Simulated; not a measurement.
A generator proposed this cell of ZrS2.

```
CELL_PARAMETERS angstrom
3.67937 0.00000 0.00000
-1.83968 3.18643 0.00000
0.00000 0.00000 7.22048
ATOMIC_POSITIONS crystal
Zr 0.00000 0.00000 0.50000
S 0.00000 0.00000 0.17462
S 0.00000 0.00000 0.82538
```

Theory: DFT PBE, scalar-relativistic, plane waves, PAW. Cutoff 420 eV; k points 6×6×4 on the computed 3-atom cell (Γ-centred); Gaussian smearing, width 0.10 eV; no spin polarisation.

Formation energies are uncorrected and refer to the elements' standard structures at the same level.

Question: How far from equilibrium is it?

Answer: The pressure is -3.9 GPa (the mean over three directions, positive in compression), the largest force is 0.37 eV/Å, and the energy is +0.40 eV/atom against the elements. The shortest distance is 2.35 Å.

Question: Is it a good guess?

Answer: A fair one: relaxing gains about 0.14 eV/atom (the start's value is from the coarse mesh, so the gain is rough) in 12 ionic steps and ends at +0.26 eV/atom on the finer mesh. The symmetry stays P6/mmm (No. 191). The volume per atom shrinks by 9.1 %, from 28.2 to 25.6 Å³. The shortest distance goes from 2.35 Å (Zr–S) to 2.02 Å (S–S). Conventional cell: a = 3.646 Å, c = 6.681 Å. Zr is surrounded by 2 S at 2.33 Å; S has 1 S at 2.02 Å and 1 Zr at 2.33 Å.

The last run used a 15×15×8 mesh (in the run's order of axes) for its 3-atom cell and Gaussian smearing of 0.10 eV. The reference form of S is held partly by dispersion forces, which this level lacks. The relaxation can't lower the symmetry of the start, and the grade says only how near the guess is to its own end. Symmetry constrained the relaxation, so the result can be a saddle point.

Wall time of the runs with 3 atoms in the input, where recorded: PBE single point, 3.4 s; PBE cell relaxation (2 runs), 14 to 71 s each. They ran on one thread of Arm Neoverse V1. Launch command: `dft run input.yaml --threads 1 --pin off --max-ram 2048MiB --backend cpu --events-out ev --progress --plain --runs-dir out`. This isn't a like-for-like benchmark. The hosts were shared, so the times are rough. The program was a development build.
